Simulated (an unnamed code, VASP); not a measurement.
**Two plane-wave programs on HfS2**

```
CELL_PARAMETERS angstrom
3.58700 0.00000 0.00000
-1.79350 3.10644 0.00000
0.00000 0.00000 22.48000
ATOMIC_POSITIONS crystal
S 0.33333 0.66667 0.34047
S 0.66667 0.33333 0.47158
Hf 0.00000 0.00000 0.40589
```

Alike in both runs: task single point; functional revPBE; dispersion D3(BJ); k mesh 12 × 12 × 1; occupations gaussian, width 0.04 eV; no spin polarisation.

|  | VASP | unnamed code |
| --- | --- | --- |
| version | VASP 6.6.1 | unnamed code |
| potentials or method | VASP PAW PBE potentials, release 64 (S, Hf_pv) | scalar-relativistic, plane waves, PAW |
| plane-wave cutoff (eV) | 520 | 420 |
| valence electrons in the cell | 22 | 38 |

The unnamed code gave:

```
gap on the k mesh at the Fermi level (eV) : 1.13
least direct gap on the mesh (eV)         : 2.09
rms of the force components (eV/Å)        : 0.023
```

Problem. Estimate VASP's values.

Solution. gap on the k mesh at the Fermi level (eV): 1.15; least direct gap on the mesh (eV): 2.11; rms of the force components (eV/Å): 0.041.

The two sets of potentials don't hold the same shells in valence. The unnamed code warned: «xc_potential_rough_in_thin_density».

Caveats: the PAW data sets were made with another functional, which shifts forces and pressure a little (VASP); spin-orbit coupling is left out, which moves the levels of the heavy elements.

Cost of the runs:

|  | VASP | unnamed code |
| --- | --- | --- |
| wall time | not given | 5.6 s |
| run on | 1 core | 2 threads |
| processor | Intel Xeon Platinum 8559C (Emerald Rapids) | Intel Xeon Platinum 8488C (Sapphire Rapids) |
| launch command | `mpirun -np 1 vasp_std > vasp.out` | `dft run input.yaml --threads 2 --pin off --max-ram 5120MiB --backend cpu --events-out ev --progress --plain --runs-dir out` |

Each time is that of a single run on a shared host, so it is rough. A time includes anything else that the run computed. The unnamed code was a development build. These times show the scale of the cost.
